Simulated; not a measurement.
All numbers below come from DFT PBE, scalar-relativistic, plane waves, PAW. Settings: cutoff 420 eV, Γ-centred meshes spaced at most about 0.3 Å⁻¹, and about 0.25 Å⁻¹ or finer for metals (2π included), Gaussian smearing. No spin polarisation in the final relaxations.

These are static total energies at zero pressure.

Two relaxed structures of BeCdTeSe:

A. Space group P4/nmm (No. 129), tetragonal, a = 4.199 Å, c = 13.743 Å. Around Be lie 4 Se at 2.38 Å and 4 Be at 2.97 Å; Cd has 4 Te at 2.88 Å and 4 Cd at 2.97 Å; Te has 4 Cd at 2.88 Å; Se has 4 Be at 2.38 Å.

B. Space group P3m1 (No. 156), trigonal, a = 3.563 Å, c = 8.679 Å. Around Be lie 3 Se at 2.16 Å and 3 Cd at 3.00 Å; Cd has 3 Be at 3.00 Å, 3 Te at 3.13 Å, 3 Se at 3.52 Å and 6 Cd at 3.56 Å; Te has 3 Cd at 3.13 Å, 1 Se at 3.47 Å and 6 Te at 3.56 Å; Se has 3 Be at 2.16 Å, 1 Te at 3.47 Å and 3 Cd at 3.52 Å.

Question: Which would you expect to be lower, and how large is the difference?

Answer: A is lower, by 243 meV/atom. A has space group P4/nmm (No. 129), 30.3 Å³/atom and a gap of 0.74 eV on its mesh; B has space group P3m1 (No. 156), 23.8 Å³/atom and no gap. Counting Se or Te atoms around Be and Cd (for each partner element, those within 1.25 times its shortest distance or 1.15 times the sum of covalent radii, where it is the nearest in units of that sum or under 1.3), A has Be 4, Cd 4 and B has Be 3, Cd 3. Both come from invented guesses.

Weakly bound directions are ill-defined at this level, which has no dispersion term (P4/nmm, P3m1), and this can change margins and order among such cells. Spin–orbit coupling, which can matter for Te, is left out. Kohn–Sham gaps at this level usually fall short of measured ones. The missing spin–orbit coupling can work the other way here. Cells relaxed within their symmetry can be saddle points.

Of two of the runs behind this (PBE cell relaxation; inputs of 4 to 8 atoms), the shorter took 80 s of wall time and the longer 12 min, on one thread of Intel Xeon at 2.5 GHz (Skylake/Cascade Lake). Launch command: `dft run input.yaml --threads 1 --pin off --max-ram 2560MiB --backend cpu --events-out ev --progress --plain --runs-dir out`. The hosts were shared, so the times are rough. The program was a development build.
